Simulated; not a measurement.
A Hf vacancy in monoclinic HfO2, 95 atoms, charge −3 (first site at 0.639, 0.521, 0.604 in fractions of the cell)

All numbers come from an electronic-structure code (PAW, plane waves, no spin–orbit coupling) at the single k point (¼, ¼, ¼) without its symmetry partners. The atoms were relaxed with PBEsol in a fixed cell; other functionals are single points on those atoms unless said otherwise. The valence top and gap of the host come from its small cell on a dense mesh, with the band extrema sought between the mesh points, lined up by the mean potential, PBEsol gap 3.97 eV, HSE06 gap 5.67 eV. The charge correction uses an assumed dielectric constant of 18.

Relaxed structure:

```
Hf O
1.0
    10.19203    0.00000   -0.02812
     0.00000   10.35305    0.00000
    -1.73065    0.00000   10.39827
Hf O
31 64
Direct
  0.13774 0.02122 0.10429
  0.13415 0.01838 0.60416
  0.13804 0.52165 0.10317
  0.14116 0.52169 0.60303
  0.63916 0.02201 0.10272
  0.63915 0.02033 0.60560
  0.63791 0.52265 0.10530
  0.36187 0.27113 0.14775
  0.35953 0.26564 0.65029
  0.36257 0.77190 0.14637
  0.36556 0.76907 0.64721
  0.86109 0.27441 0.14780
  0.85696 0.27646 0.64639
  0.85806 0.77005 0.14439
  0.85453 0.76120 0.64448
  0.37150 0.48445 0.39430
  0.36108 0.47766 0.89582
  0.36081 0.97778 0.39686
  0.36247 0.97816 0.89660
  0.85534 0.48059 0.40209
  0.85784 0.48009 0.89207
  0.85915 0.97620 0.39786
  0.86028 0.97559 0.89489
  0.13714 0.22917 0.35419
  0.13652 0.22864 0.85401
  0.13673 0.72780 0.35373
  0.13782 0.72897 0.85265
  0.64066 0.22781 0.35684
  0.64284 0.23303 0.85393
  0.64080 0.72475 0.35698
  0.63655 0.72133 0.84494
  0.03511 0.16826 0.17158
  0.03379 0.16651 0.67173
  0.03364 0.66848 0.16879
  0.03762 0.66871 0.67002
  0.53722 0.17123 0.16751
  0.53762 0.17481 0.66745
  0.53886 0.67839 0.16160
  0.53553 0.67964 0.66844
  0.46161 0.42210 0.08393
  0.43077 0.42980 0.58307
  0.46226 0.92454 0.08321
  0.45967 0.92579 0.58327
  0.96510 0.41751 0.07807
  0.96886 0.41844 0.58080
  0.96406 0.91807 0.08001
  0.96249 0.91440 0.57825
  0.46250 0.32412 0.33398
  0.46232 0.32578 0.83462
  0.46224 0.82921 0.33241
  0.46198 0.82913 0.83522
  0.96642 0.33385 0.32871
  0.97198 0.33715 0.82842
  0.96294 0.83091 0.32811
  0.96853 0.83575 0.82906
  0.03307 0.08126 0.42023
  0.03401 0.08272 0.92274
  0.03828 0.57873 0.41934
  0.03851 0.58092 0.92060
  0.53550 0.07901 0.41972
  0.53775 0.07768 0.91765
  0.53617 0.57429 0.39192
  0.53571 0.57581 0.91838
  0.22481 0.38002 0.24044
  0.22320 0.37800 0.74204
  0.22250 0.88004 0.23958
  0.22282 0.87973 0.74082
  0.72261 0.37954 0.24064
  0.73293 0.36914 0.75278
  0.72313 0.88000 0.24001
  0.72261 0.87896 0.74010
  0.27585 0.12934 0.01144
  0.27353 0.12863 0.51075
  0.27802 0.62947 0.00967
  0.27586 0.63229 0.50674
  0.77747 0.13109 0.01050
  0.77641 0.12331 0.51260
  0.77499 0.62656 0.01108
  0.79158 0.63928 0.49659
  0.27552 0.12058 0.26079
  0.27529 0.11933 0.76115
  0.27404 0.62306 0.25731
  0.27702 0.61982 0.75989
  0.77694 0.12082 0.26088
  0.77645 0.11718 0.76047
  0.77558 0.61996 0.25541
  0.79229 0.63075 0.77193
  0.22260 0.36999 0.49153
  0.22440 0.37012 0.99142
  0.22112 0.87182 0.48805
  0.22391 0.87076 0.99107
  0.73491 0.35846 0.48576
  0.72193 0.37204 0.99486
  0.71756 0.87213 0.49153
  0.72366 0.86947 0.98932
```

Chemical potentials μ are those of reference phases of the elements at zero temperature by the same functional (the usual solids, diamond for C, grey Sn, and the molecules H2, N2, O2, F2, Cl2, Br2 and S8).

| functional | E(defect) − E(host) − Σ nμ + q·E_VBM (eV) | monopole (eV) | alignment (eV) | formation energy at E_F = VBM (eV) | moment (μB) | wall time, shared host |
| --- | --- | --- | --- | --- | --- | --- |
| PBEsol | 15.47 | 0.99 | 1.28 | 17.74 | 1.0 | 21 s on NVIDIA GB200 (relaxation) |
| HSE06 | 19.18 | 0.99 | 1.31 | 21.48 | 1.0 | 100 s on NVIDIA GB200 |

HSE06 one-electron levels near the gap (the ten most localised at most), from the host's valence top, not corrected for the charge's images:

```
level (eV)  spin  filling  atoms sharing it  element of the atom with most weight
     -0.25    up     1.00              13.3                                     O
     -0.23  down     1.00              15.0                                     O
     -0.17  down     1.00              21.2                                     O
     -0.13    up     1.00              23.2                                     O
     -0.12  down     1.00              22.1                                     O
     -0.02    up     1.00               4.3                                     O
      0.00  down     1.00               4.8                                     O
      0.05    up     1.00               5.4                                     O
      0.10  down     1.00               4.7                                     O
      2.02  down     0.00               2.2                                     O
```

PBEsol tends to spread a hole over several anions where a hybrid would trap it on one, and single points on PBEsol atoms lack that distortion.

All elements are taken at their own reference at once; growth conditions shift these energies, within the limits that competing phases set.

One k point and a cell of this size can leave errors of several tenths of an eV in such numbers.
